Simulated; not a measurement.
Theory: DFT PBE, scalar-relativistic, plane waves, PAW. Each cell gets a short relaxation within its symmetry: 420 eV, a coarse mesh through Γ, smearing of 0.2 eV, at most 16 steps to 0.08 eV/Å and 0.8 GPa. No spin polarisation. Energies are free energies per atom, good to about 0.1 eV/atom between metallic cells, end volumes are rough, and groups of ends are read at 0.1 Å.

Two unrelaxed guesses for Al₄C₃:

Cell 1.

```cif
data_structure
_symmetry_space_group_name_H-M 'P-42m'
_symmetry_Int_Tables_number 111
_cell_length_a 4.5550
_cell_length_b 4.5550
_cell_length_c 4.7145
_cell_angle_alpha 90.000
_cell_angle_beta 90.000
_cell_angle_gamma 90.000
_cell_volume 97.82
loop_
_atom_site_label
_atom_site_type_symbol
_atom_site_symmetry_multiplicity
_atom_site_Wyckoff_symbol
_atom_site_fract_x
_atom_site_fract_y
_atom_site_fract_z
_atom_site_occupancy
Al1 Al 4 n 0.25549 0.25549 0.25972 1
C1 C 1 a 0.00000 0.00000 0.00000 1
C2 C 1 c 0.00000 0.00000 0.50000 1
C3 C 1 d 0.50000 0.50000 0.00000 1
```

Cell 2.

```cif
data_structure
_symmetry_space_group_name_H-M 'R3m:H'
_symmetry_Int_Tables_number 160
_cell_length_a 3.0903
_cell_length_b 3.0903
_cell_length_c 30.7686
_cell_angle_alpha 90.000
_cell_angle_beta 90.000
_cell_angle_gamma 120.000
_cell_volume 254.46
loop_
_atom_site_label
_atom_site_type_symbol
_atom_site_symmetry_multiplicity
_atom_site_Wyckoff_symbol
_atom_site_fract_x
_atom_site_fract_y
_atom_site_fract_z
_atom_site_occupancy
Al1 Al 3 a 0.33333 0.66667 0.04103 1
Al2 Al 3 a 0.33333 0.66667 0.29166 1
Al3 Al 3 a 0.00000 0.00000 0.20929 1
Al4 Al 3 a 0.66667 0.33333 0.12691 1
C1 C 3 a 0.33333 0.66667 0.16558 1
C2 C 3 a 0.66667 0.33333 0.33140 1
C3 C 3 a 0.00000 0.00000 0.08578 1
```

**Question.** Which is lower as given, and which after relaxing?

**Answer.** As given, cell 2 is lower by 0.26 eV/atom. Relaxed, cell 2 is lower by 0.39 eV/atom, so the order holds. Cell 1 goes from P-42m at 14.0 Å³/atom to P-42m at 14.5 Å³/atom and gains 0.10 eV/atom. Cell 2 goes from R3m at 12.1 Å³/atom to R3m at 10.8 Å³/atom and gains 0.23 eV/atom. The closest pair in cell 1 goes from Al–C at 2.00 Å to Al–C at 1.93 Å. The closest pair in cell 2 goes from Al–C at 2.14 Å to Al–C at 2.04 Å. At the end: counting C atoms around Al (those within 1.25 times the shortest such distance or 1.15 times the sum of covalent radii; a slash parts the counts of unlike sites), cell 1 has Al 3 and cell 2 has Al 3/6. The lowest end among all the guesses of this search lies 0.17 eV/atom under the better of the two.

Of two of the runs behind this (PBE cell relaxation; inputs of 7 atoms), the shorter took 39 s of wall time and the longer 79 s, on one thread of Intel Xeon at 2.7 GHz. Launch command: `dft run input.yaml --threads 1 --pin off --max-ram 2560MiB --backend cpu --events-out ev --progress --plain --runs-dir out`. The hosts were shared with other jobs. The program was a development build.
